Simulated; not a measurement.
# Two states of TiPdS2

```xyz
8
Lattice="4.3619 0.0000 0.0000 0.0079 -3.8753 0.0000 0.0000 0.0000 22.9896" Properties=species:S:1:pos:R:3 pbc="T T T"
Ti    3.4420   -1.0027   14.1129
Ti    1.0723   -2.9601    8.6682
Pd    1.0688   -3.0250   12.0427
Pd    3.2186   -1.0831   10.4601
S     3.3644   -2.9026   11.8763
S     1.0215   -0.8852   11.2356
S     1.1187   -2.8913   14.4896
S     3.2221   -1.0604    8.5000
```

Level: PBE, with U_eff = 2.09 eV on Ti d (atomic projectors), dipole correction along c; 420 eV; 4×5×1 (shifted by 0.5, 0, 0 steps) mesh; fermi-dirac occupations (width 0.1 eV); the program, fixed geometry.

State A: Ti1 down, Ti2 down (collinear spin). State B: Ti1 up, Ti2 down (collinear spin).

**Question.** Which state is lower, and how do they differ?

**Answer.** State A is lower by 1.4 meV an atom at zero smearing. So small a gap isn't resolved on this mesh where a state is a metal.

```
state  free energy (meV/atom)  largest moment in a small sphere (μB)  net moment (μB/cell)  gap on mesh (eV)  pressure (GPa)  largest force (eV/Å)
    A                     0.0                                   1.72                  3.82             metal             8.4                  8.81
    B                     1.2                                   1.72                  0.07             metal             8.5                  8.80
```

Origin: a slab in vacuum, so it need not be a known compound. Caveats: the exchange-correlation potential is rough where the density is thin; the k mesh is coarse if the cell is a metal; atoms or cell far from equilibrium; stress is the mean over slab and vacuum.

Time and hardware: of two timed runs behind this (inputs of 8 atoms), the shorter needed 4.5 min of wall time and the longer 5.4 min, on one thread (processor not recorded). The program was a development build.
